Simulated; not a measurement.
Wanted: the native input for a run.

| Item | Value |
| --- | --- |
| Task | single point |
| Functional | PBE |
| Potentials or basis | built-in PAW |
| Cutoff | 420 eV (not typed: the program's choice for these potentials) |
| k mesh | 5 × 5 × 5 |
| Occupations | gaussian, width 0.05 eV |
| Spin | collinear spin, ferromagnetic start |
| Starting moments | [2.0, 0.0, 0.0] μB |
| Fixed moment | 2 μB |
| Hubbard terms | Eu f U = 4 eV |
| Hubbard projectors | ortho-atomic (the default) |
| Double counting | fll (the default) |

EuCl2:

```
Eu Cl
1.0
     0.00000    3.57117    3.57117
     3.57117    0.00000    3.57117
     3.57117    3.57117    0.00000
Eu Cl
1 2
Direct
  0.00000 0.00000 0.00000
  0.25000 0.25000 0.25000
  0.75000 0.75000 0.75000
```

The cell comes from a database or a generator and needn't be the stable form of this composition.

One way to write it, as run:

input.yaml

```yaml
crystal:
  lattice:
    - [0.0, 3.57117409, 3.57117409]
    - [3.57117409, 0.0, 3.57117409]
    - [3.57117409, 3.57117409, 0.0]
  atoms:
    - { symbol: Eu, position: [0.0, 0.0, 0.0], spin: 2.0 }
    - { symbol: Cl, position: [0.25, 0.25, 0.25] }
    - { symbol: Cl, position: [0.75, 0.75, 0.75] }
hamiltonian:
  xc: pbe
  pseudopotentials: { kind: paw }
  hubbard: { sites: [{ species: Eu, l: f, u_eff: 4.0 }] }
magnetization:
  spin_polarized: true
  initial_magnetization: 2.0
  spin_locking: { lock_magnetization: hard }
kpoints:
  mp_grid: { grid: [5, 5, 5] }
scf:
  occupations: { method: gaussian, width: 0.05 }
output:
  forces: true
  stress: true
  eigenvalues: true
```

Potentials or basis: built-in PAW.

Command:

```sh
$ dft run input.yaml --threads 2 --pin off --max-ram 5632MiB --backend cpu --events-out ev --progress --plain --runs-dir out
```

It gave:

* Pressure: -2.6 GPa
* Net moment: 2.00 μB per cell
* Absolute moment: 3.29 μB per cell
* Site moments: Eu +2.07; Cl -0.01 μB

Caveat: the magnetic or orbital state may not be the lowest; spin-orbit coupling is left out, which moves the levels of the heavy elements; the total moment is fixed, so each spin has its own Fermi level; a cell with one magnetic atom can't hold antiferromagnetic order, which such compounds often take; the thresholds are loose for stress.

Wall time 2.1 min on 2 threads of Arm Neoverse V1, on a shared host, peak memory 0.54 GiB.
